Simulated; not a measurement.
MgGeP2 as one 4-atom ordering (P-4m2) on the zincblende lattice, relaxed with r2SCAN, was run under altered settings. All numbers are computed, without spin polarisation but where a row says otherwise.

```yaml
crystal:
  lattice:
    - [3.85193, 0.00000, 0.00000]
    - [0.00000, 3.85193, 0.00000]
    - [0.00000, 0.00000, 5.92098]
  atoms:
    - { symbol: Mg, position: [0.00000, 0.00000, 0.00000] }
    - { symbol: P, position: [0.00000, 0.50000, 0.26930] }
    - { symbol: Ge, position: [0.50000, 0.50000, 0.50000] }
    - { symbol: P, position: [0.50000, 0.00000, 0.73070] }
```

The base run's other keys:
```yaml
kpoints:
  mp_grid: { grid: [4, 4, 2] }
hamiltonian:
  xc: hse06
scf:
  occupations: { method: fixed }
  n_extra_bands: 5
```

It takes 18 iterations with 1755 plane waves at 420 eV and 12 k points, and leaves a mean stress of +0.03 GPa. The gap over this mesh is 1.052 eV. It ran on 4 threads of AMD EPYC 7R43 64-Core Processor (Zen 3) (shared host).

Outcomes, with energy and stress as changes against the base:

| setting | outcome | ΔF (meV/atom) | Δ mean stress (GPa) | gap on the mesh (eV) | iterations | wall time |
| --- | --- | --- | --- | --- | --- | --- |
| hamiltonian.xc: wpbeh | converged | – | +0.2 | 1.027 | 17 | 16 s |
| scf.exx.ecutfock_ratio: 2 | converged | +0.1 | 0.0 | 1.052 | 18 | 16 s |
| scf.eigensolver.kind: dense | cut off | – | – | – | 8 | 98 s |

A dash marks a value that wasn't obtained or can't be compared. «Cut off» means the job's short time limit, which needn't be the setting's fault. Stress is positive in compression. The base took 16 s. The base's mesh is coarse for a hybrid, so its own values aren't converged.

- hamiltonian.xc: wpbeh. The mean stress moves by +0.2 GPa and the gap on the mesh by -0.026 eV (to 1.027). It's another functional on the same cell, so totals aren't comparable.
- scf.eigensolver.kind: dense. It was cut off at its time limit, after 8 iterations (the base needs 18). Error: SIGTERM received: cancelled by the caller after 3 completed SCF iterations

Within 1 meV an atom, 0.1 GPa and 0.005 eV of the base stay: scf.exx.ecutfock_ratio: 2.

The runs are scalar-relativistic, without spin-orbit coupling.

The program warns that its thresholds are loose for a hybrid's stress.

The meshes of the hybrids are coarse, so their gaps aren't converged to the digits shown.
